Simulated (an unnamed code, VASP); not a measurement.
# Cross-check of Al26N27 (V_Al) between VASP and the unnamed code, part 2 of 2

One calculation is typed for both programs; each brings its own data sets. How far apart do they land? Of the first pair: The structure shown is the start of the unnamed-code relaxation below; VASP solves that cell, so the two are compared at the walk's first step.

VASP 6.6.1 and the unnamed code.

So far: Starting point; the unnamed code: relaxation, r2SCAN.

### 3. VASP: single point, r2SCAN, start cell, pair 1

Level of this step: r2SCAN, spin-polarised from a ferromagnetic start; plane waves and PAW (Al, N) (VASP).

The same cell, functional and mesh now go to VASP, with its own data sets.

Lines of VASP's logs that name or quote its potential files are left out.

File INCAR:

```
SYSTEM = Al26N27
PREC = Accurate
ENCUT = 580
EDIFF = 1E-06
NELM = 200
ISMEAR = 0
SIGMA = 0.01
LREAL = Auto
ALGO = Normal
METAGGA = R2SCAN
LASPH = .TRUE.
NELECT = 215
NBANDS = 144
ISPIN = 2
MAGMOM = 0 0 -0 0 -0 -0 -0 -0 -0 0 -0 0 -0 -0 -0 0 -0 -0 -0 -0 -0 0 0 -0 0 0 0 -0 -0 -0 -0 -0 -0 -0 0.48 -0 -0 0 -0 -0 0.08 0 0.08 0.01 -0 -0 0.05 -0 -0 -0 0.05 -0 0.02
LORBIT = 11
LWAVE = .FALSE.
LCHARG = .FALSE.
ISIF = 2
ISYM = 0
NUPDOWN = 1
GGA_COMPAT = .FALSE.
LMIXTAU = .TRUE.
NCORE = 2
```

File POSCAR:

```
Al26N27
1.0
    0.0000000000      6.5541898631      6.5541898631
    6.5541898631      0.0000000000      6.5541898631
    6.5541898631      6.5541898631      0.0000000000
Al N
26 27
Direct
    0.9988111422      0.9956552983      0.9994054185
    0.0017739797      0.9965277173      0.3296244151
    0.9988556938      0.9976082475      0.6636957566
    0.0001027587      0.3285500642      0.9988507352
    0.9993798623      0.3275810657      0.3380061527
    0.9938369957      0.3345331072      0.6709452414
    0.9995452527      0.6606364159      0.0026949936
    0.0034542027      0.6707754264      0.3301786407
    0.0035253785      0.6604799511      0.6665916141
    0.3382498137      0.0024942060      0.9967096620
    0.3377329687      0.9987400426      0.3357836813
    0.3368569642      0.0040940987      0.6629071771
    0.3388057939      0.3288986961      0.0014866063
    0.3321373115      0.3340194663      0.3388876499
    0.3283568290      0.3346845370      0.6649413720
    0.3380719885      0.6639639820      0.0026128325
    0.3392211771      0.6674802060      0.3304379405
    0.6719938073      0.0019053461      0.9962539993
    0.6628550730      0.0032565428      0.3295543836
    0.6699517548      0.0042922162      0.6625067462
    0.6662428296      0.3333188458      0.9948376534
    0.6655168817      0.3397896684      0.3314258582
    0.6616434053      0.3310286314      0.6709641606
    0.6614425414      0.6712744202      0.9981305088
    0.6708408044      0.6619287953      0.3306013474
    0.6732190541      0.6652223373      0.6643692952
    0.0805744891      0.0786253543      0.0865450211
    0.0767615847      0.0848959233      0.4192737863
    0.0787410818      0.0824024038      0.7495220771
    0.0844249269      0.4183055507      0.0769385707
    0.0823642603      0.4228905567      0.4155747784
    0.0777885613      0.4183557476      0.7489981375
    0.0855120941      0.7484963973      0.0880436045
    0.0869136403      0.7507177245      0.4102970094
    0.0846596622      0.7552392597      0.7486453097
    0.4130512781      0.0856073003      0.0795850457
    0.4146473564      0.0880603876      0.4190616319
    0.4229902639      0.0796596545      0.7478992221
    0.4222281560      0.4118404496      0.0843265928
    0.4223033751      0.4172063302      0.4116997762
    0.4161466264      0.4226966350      0.7490321615
    0.4105856797      0.7527936485      0.0829757012
    0.4102568061      0.7510610927      0.4184244060
    0.4106317571      0.7522356848      0.7540861042
    0.7513245119      0.0883130504      0.0777549187
    0.7514935641      0.0792030000      0.4137761579
    0.7552872443      0.0836312361      0.7445095583
    0.7558490986      0.4118242767      0.0827088490
    0.7556851577      0.4171581930      0.4117674429
    0.7466739753      0.4231168242      0.7490080548
    0.7457077232      0.7535437793      0.0873773894
    0.7538445030      0.7486867336      0.4197879612
    0.7442808496      0.7545162870      0.7491237060
```

File KPOINTS:

```
Points of the shifted mesh
1
Reciprocal
 0.2500000000  0.2500000000  0.2500000000 1
```

The projector-augmented-wave data sets are Al and N (PBE family, release 64).

On the command line:

```console
> mpirun -np 8 vasp_std
```

Numbers of over 12 decimals in the logs are rounded to 6 here.

Log:

```text
[banner, memory and clock lines left out]
running    8 mpi-ranks, on    1 nodes
[...]
|                                                                             |
|               ----> ADVICE to this user running VASP <----                  |
|                                                                             |
|     You enforced a specific xc type in the INCAR file but a different       |
|     [... a line on the potential file left out ...]
|     I HOPE YOU KNOW WHAT YOU ARE DOING!                                     |
|                                                                             |

 LDA part: xc-table for (None), standard interpolation
 POSCAR, INCAR and KPOINTS ok, starting setup
[...]
entering main loop
       N       E                     dE             d eps       ncg     rms          rms(c)
DAV:   1     0.891666992098E+03    0.89167E+03   -0.11024E+05   576   0.152E+03
DAV:   2    -0.490894618085E+03   -0.13826E+04   -0.13219E+04   720   0.300E+02
DAV:   3    -0.600591335253E+03   -0.10970E+03   -0.10868E+03   672   0.930E+01
DAV:   4    -0.602416667941E+03   -0.18253E+01   -0.18193E+01   680   0.125E+01
DAV:   5    -0.602452617564E+03   -0.35950E-01   -0.35930E-01   704   0.169E+00BRMIX: very serious problems
 the old and the new charge density differ
 old charge density:   213.00000 new  215.00000
    0.465E+01
DAV:   6    -0.499114849830E+03    0.10334E+03   -0.23902E+02   656   0.347E+01    0.205E+01
DAV:   7    -0.479105432820E+03    0.20009E+02   -0.13399E+01   640   0.102E+01    0.136E+01
DAV:   8    -0.480323800088E+03   -0.12184E+01   -0.11339E+01   720   0.114E+01    0.731E+00
DAV:   9    -0.480824140251E+03   -0.50034E+00   -0.83957E+00   688   0.672E+00    0.868E+00
[...]
DAV:  26    -0.482659903284E+03   -0.29024E-04   -0.11354E-04   672   0.272E-02    0.327E-02
DAV:  27    -0.482659906478E+03   -0.31934E-05   -0.49231E-06   528   0.661E-03    0.317E-02
DAV:  28    -0.482659906741E+03   -0.26338E-06   -0.15814E-06   424   0.373E-03
   1 F= -.48265991E+03 E0= -.48265991E+03  d E =-.192163E-08  mag=     1.0000
```

OUTCAR, selected parts (step 3):

```text
  FREE ENERGIE OF THE ION-ELECTRON SYSTEM (eV)
  ---------------------------------------------------
  free  energy   TOTEN  =      -482.6599067410 eV

  energy  without entropy=     -482.6599067391  energy(sigma->0) =     -482.65990674

 magnetization (x)
# of ion       s       p       d       tot
------------------------------------------
    1        0.000   0.000   0.000   0.000
    2       -0.000   0.000   0.000   0.000
    3       -0.001  -0.001   0.000  -0.002
    4        0.000   0.000   0.000   0.000
    5       -0.000  -0.000   0.000  -0.000
    6       -0.000  -0.000   0.000  -0.000
    7       -0.002  -0.001   0.000  -0.003
    8       -0.000  -0.000   0.000  -0.000
    9       -0.001  -0.000   0.000  -0.001
   10       -0.000  -0.000   0.000  -0.000
   11       -0.001  -0.001   0.000  -0.001
   12       -0.001  -0.001   0.000  -0.002
   13       -0.000   0.000   0.000  -0.000
[...]
--------------------------------------------------
tot          0.037   0.674   0.000   0.711
```

The cell is charged against a uniform background.

The run ends at a pressure of 5.79 GPa, with forces up to 3.1 eV/Å.

### 4. Differences

Known differences besides the potentials themselves: VASP starts from the moments at which the unnamed code ended; VASP keeps PBE cores, the unnamed code makes them for the functional; fixed occupations in the unnamed code, narrow Gaussian smearing in VASP; the cutoff is 500 eV in the unnamed code and 580 eV in VASP (PREC = Accurate, projectors in real space). Total energies have different zeros and are not compared.

Forces on 9 of the 53 atoms, those with the largest forces and the largest differences (eV/Å; atoms numbered as in POSCAR):

```tsv
atom	unnamed code x, y, z	VASP x, y, z
Al3	-0.681, 1.467, 0.205	-0.667, 1.459, 0.222
Al13	-0.289, -2.533, 1.453	-0.289, -2.541, 1.456
Al15	1.307, 1.726, 2.020	1.305, 1.733, 2.025
Al25	2.713, -0.391, -1.270	2.717, -0.387, -1.274
Al26	1.318, -2.256, -1.665	1.329, -2.267, -1.673
N35	0.895, -1.148, -2.521	0.891, -1.148, -2.530
N41	-1.853, 1.367, -2.114	-1.860, 1.374, -2.133
N43	-1.678, -0.616, 2.398	-1.682, -0.609, 2.409
N44	1.039, 1.709, 1.970	1.045, 1.720, 1.985
```

The forces differ by 6.8 meV/Å r.m.s., which is 0.7 % of the r.m.s. force of 0.998 eV/Å (both taken over all components). VASP's last cycles still show a density residual of 3e-03, so its state may not be settled. Moments aren't recorded for both runs of this pair, so they may hold unlike magnetic states. The cell carries a charge of -2 e against a uniform background, so its pressure also hangs on how the neutralising background is counted, and in a defect's cell a gap may be the spacing between its levels.

### 5. The unnamed code: relaxation, r2SCAN

This run makes the geometry at which the two programs are then compared.

The structure compared here is the end of the unnamed-code relaxation.

This is the run of step 2 again, met here at its other cell.

### 6. VASP: single point, r2SCAN, relaxed atoms in a fixed cell, pair 2

The same cell, functional and mesh now go to VASP, with its own data sets.

INCAR is that of step 3.

File POSCAR:

```
Al26N27
1.0
    0.0000000000      6.5541898600      6.5541898600
    6.5541898600      0.0000000000      6.5541898600
    6.5541898600      6.5541898600      0.0000000000
Al N
26 27
Direct
    0.0015269298      0.9992608704      0.9981535877
    0.0014417385      0.9994077752      0.3328327626
    0.0021183415      0.0027871973      0.6635308724
    0.0014254300      0.3339505523      0.9982853435
    0.0001071424      0.3336927004      0.3325677713
    0.0000965317      0.3335702545      0.6659255566
    0.0021234525      0.6646422720      0.0016541566
    0.0001171345      0.6670532228      0.3324346954
    0.0006335653      0.6650852053      0.6639565633
    0.3366280178      0.9990672459      0.9979349747
    0.3364279508      0.9950759201      0.3336472058
    0.3369243922      0.9936178712      0.6672678645
    0.3364058445      0.3347869512      0.9939483596
    0.3345120619      0.3333532979      0.3321914238
    0.3362057758      0.3347940051      0.6671414965
    0.3369290630      0.6684198719      0.9924517682
    0.3362453050      0.6683316920      0.3336099688
    0.6655794218      0.0001204446      0.9989870668
    0.6658685329      0.9992680068      0.3332780156
    0.6655346875      0.9997013926      0.6671541366
    0.6658564025      0.3344252973      0.9981299680
    0.6658000558      0.3345964563      0.3334351144
    0.6601523787      0.3378378541      0.6671733203
    0.6655295967      0.6683109883      0.9985537334
    0.6601415916      0.6683525374      0.3366593811
    0.6591408649      0.6688888329      0.6677238125
    0.0841831012      0.0835977303      0.0824814888
    0.0839963900      0.0848621040      0.4151937019
    0.0839269767      0.0848409189      0.7487375209
    0.0839931015      0.4163058330      0.0837324883
    0.0839131275      0.4171138357      0.4159777961
    0.0838089522      0.4164510674      0.7489020146
    0.0839388671      0.7498501558      0.0837040219
    0.0838349278      0.7500269646      0.4153200972
    0.0517218352      0.7608288215      0.7597004523
    0.4164497589      0.0847190637      0.0835688018
    0.4170477647      0.0850052202      0.4152884594
    0.4165130856      0.0846302387      0.7480090927
    0.4170407326      0.4164430475      0.0838454049
    0.4169451800      0.4168019899      0.4156193809
    0.4235807452      0.3940819759      0.7574906192
    0.4165180778      0.7491589075      0.0834560856
    0.4235818565      0.7586303744      0.3929579216
    0.4237440880      0.7582271970      0.7570592425
    0.7511239174      0.0835586434      0.0824253744
    0.7510359179      0.0837421961      0.4154761079
    0.7523218441      0.0832916280      0.7484549411
    0.7510244767      0.4166232733      0.0825977861
    0.7514749688      0.4169102354      0.4157356923
    0.7516873734      0.4166448257      0.7488777269
    0.7523388123      0.7496005334      0.0821167946
    0.7517049540      0.7500203773      0.4154802293
    0.7522292257      0.7494569085      0.7483089293
```

KPOINTS is that of step 3.

On the command line:

```console
> mpirun -np 8 vasp_std
```

Log:

```text
[banner, memory and clock lines left out]
running    8 mpi-ranks, on    1 nodes
[...]
[... a notice as in an earlier step ...]

 LDA part: xc-table for (None), standard interpolation
 POSCAR, INCAR and KPOINTS ok, starting setup
[...]
entering main loop
       N       E                     dE             d eps       ncg     rms          rms(c)
DAV:   1     0.898827032097E+03    0.89883E+03   -0.11031E+05   576   0.152E+03
DAV:   2    -0.494584046079E+03   -0.13934E+04   -0.13344E+04   712   0.300E+02
DAV:   3    -0.604467862698E+03   -0.10988E+03   -0.10882E+03   680   0.923E+01
DAV:   4    -0.606295477942E+03   -0.18276E+01   -0.18220E+01   664   0.125E+01
DAV:   5    -0.606333893719E+03   -0.38416E-01   -0.38396E-01   720   0.173E+00BRMIX: very serious problems
 the old and the new charge density differ
 old charge density:   213.00000 new  215.00000
    0.469E+01
DAV:   6    -0.502175368856E+03    0.10416E+03   -0.23934E+02   656   0.351E+01    0.205E+01
DAV:   7    -0.481891466633E+03    0.20284E+02   -0.11917E+01   640   0.106E+01    0.137E+01
DAV:   8    -0.483349095380E+03   -0.14576E+01   -0.11963E+01   688   0.116E+01    0.934E+00
DAV:   9    -0.484391552541E+03   -0.10425E+01   -0.47379E+00   640   0.707E+00    0.622E+00
[...]
DAV:  24    -0.485832425976E+03    0.11322E-06   -0.10797E-05   704   0.117E-02    0.840E-03
DAV:  25    -0.485832428114E+03   -0.21378E-05   -0.33244E-06   520   0.754E-03    0.467E-03
DAV:  26    -0.485832427185E+03    0.92943E-06   -0.21359E-06   480   0.466E-03
   1 F= -.48583243E+03 E0= -.48583243E+03  d E =-.115137E-15  mag=     1.0000
```

From OUTCAR (step 6):

```text
  FREE ENERGIE OF THE ION-ELECTRON SYSTEM (eV)
  ---------------------------------------------------
  free  energy   TOTEN  =      -485.8324271846 eV

  energy  without entropy=     -485.8324271846  energy(sigma->0) =     -485.83242718

 magnetization (x)
# of ion       s       p       d       tot
------------------------------------------
    1       -0.000   0.000   0.000   0.000
    2       -0.000   0.000   0.000   0.000
    3       -0.003  -0.005   0.000  -0.008
    4       -0.000   0.000   0.000   0.000
    5       -0.000  -0.000   0.000  -0.000
    6       -0.000  -0.000   0.000  -0.000
    7       -0.003  -0.005   0.000  -0.008
    8       -0.000  -0.000   0.000  -0.000
    9       -0.003  -0.005   0.000  -0.007
   10        0.000  -0.000   0.000   0.000
   11       -0.000  -0.000   0.000  -0.001
   12       -0.000   0.000   0.000   0.000
   13       -0.000  -0.000   0.000  -0.001
[...]
--------------------------------------------------
tot          0.018   0.700   0.000   0.718
```

The run ends at a pressure of 6.77 GPa, with forces up to 0.028 eV/Å.

### 7. Comparison

What differs besides the data sets and the points named for the pairs above, as far as they apply: site moments are counted in spheres of each program's own size. Total energies have different zeros and are not compared.

Compared:

```tsv
quantity	unnamed code	VASP	difference
total moment, fixed by the input (μB)	1.00	1.00	0.00
moment on N35 (μB)	0.48	0.47	+0.01
moment on N41 (μB)	0.08	0.08	0.00
moment on N43 (μB)	0.08	0.08	0.00
moment on N47 (μB)	0.05	0.05	0.00
```

The largest component of a force difference here is 19 meV/Å. The cell carries a charge of -2 e against a uniform background, so its pressure also hangs on how the neutralising background is counted, and in a defect's cell a gap may be the spacing between its levels.

### 8. What came out

```yaml
r_m_s_force_difference_single_point_r2scan_start_cell_pair_1: 0.68 % of the r.m.s. force
difference_in_moment_on_n35_single_point_r2scan_relaxed_atoms_in_a_fixed_cell_pair_2: 0.0070 μB
r_m_s_force_difference_single_point_r2scan_relaxed_atoms_in_a_fixed_cell_pair_2: 6.1 meV/Å
```

What this shows: The r.m.s. force difference is 6.1 meV/Å (single point, r2SCAN, relaxed atoms in a fixed cell, pair 2), within the 12 meV/Å picked in this series as the mark of a large difference. Such differences can come from data sets, numerical settings and the points named under the comparisons, not from the functional's error against experiment.

[Lines on the potential files, build, host, timing and source positions are cut from VASP's logs without a mark.]

[Logs are printed without paths, hosts, clocks, repeated set-up lines and the standing remarks that a program may print on its own settings, such as how far it seeks lower states.]

[Hosts, paths, dates, database ids (printed as entryN), source tags and the programs' standing remarks are cut or masked in the printed files.]

[VASP runs that did not converge can be left out without a line of their own.]
